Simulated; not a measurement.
Structure: an ordered 8-atom cell of Sc₃BN₄ on the wurtzite lattice (Amm2) (no longer in that coordination), at its r2SCAN minimum. It is orthorhombic, Amm2 (No. 38); conventional cell a = 4.515 Å, b = 6.230 Å, c = 6.318 Å, 11.11 Å³ an atom. B has 2 N at 1.38 Å; Sc has 6 N at 2.13–2.31 Å; Sc has 6 N at 2.19–2.34 Å; N has 1 B at 1.38 Å and 4 Sc at 2.19–2.34 Å; N has 6 Sc at 2.22–2.26 Å; N has 4 Sc at 2.13–2.31 Å.

3 runs of a plane-wave code on this cell differ in the functional (and in the settings that go with it). Levels are in eV from each run's valence top; v1 is the last filled band, c1 the first empty one.

Run A, mean stress +2.3 GPa (compression positive):
```tsv
point	v4	v3	v2	v1	c1	c2
Γ	-1.12	-0.45	-0.19	0.00	0.61	0.72
Z	-2.22	-1.16	-0.38	-0.11	1.06	2.12
D	-2.61	-2.14	-1.24	-0.73	2.31	3.23
B	-1.82	-1.67	-0.98	-0.48	0.56	2.20
```

Run B, mean stress -1.4 GPa (compression positive):
```tsv
point	v4	v3	v2	v1	c1	c2
Γ	-1.25	-0.13	-0.12	0.00	1.56	1.83
Z	-2.47	-1.06	-0.34	-0.12	2.17	3.42
D	-2.85	-2.31	-1.33	-0.62	3.64	4.68
B	-1.97	-1.77	-1.06	-0.34	1.70	3.51
```

Run C, mean stress 0.0 GPa (compression positive):
```tsv
point	v4	v3	v2	v1	c1	c2
Γ	-1.18	-0.33	-0.18	0.00	0.86	1.04
Z	-2.28	-1.14	-0.37	-0.11	1.41	2.49
D	-2.66	-2.19	-1.22	-0.69	2.68	3.58
B	-1.87	-1.73	-0.97	-0.46	0.89	2.56
```

Q: Match the runs to PBE, r2SCAN, HSE06.

A: A is PBE, B is HSE06, C is r2SCAN. In order of the gap: PBE 0.51, r2SCAN 0.81, HSE06 1.56 eV. The stress vanishes for r2SCAN, which relaxed the cell.

Values at 0 K without nuclear motion; spin polarisation is off, and the phase may be a hypothetical one.

The program warns that its thresholds are loose for a hybrid's stress.

The meshes of the hybrids are coarse, so their gaps aren't converged to the digits shown.

Wall times with 8 atoms in the input: PBE band structure, 12 s; r2SCAN single point, 23 s; HSE06 single point, 2.2 min; PBE relaxation, 2.3 min; r2SCAN relaxation, 4.9 min. They ran on 4 threads of Arm Neoverse V1. Launch command: `dft run input.yaml --threads 4 --pin off --max-ram 6451MiB --backend cpu --events-out ev --progress --plain --runs-dir out`. The times give a sense of scale, and aren't a controlled comparison. The hosts were shared with other jobs. The program was a development build.
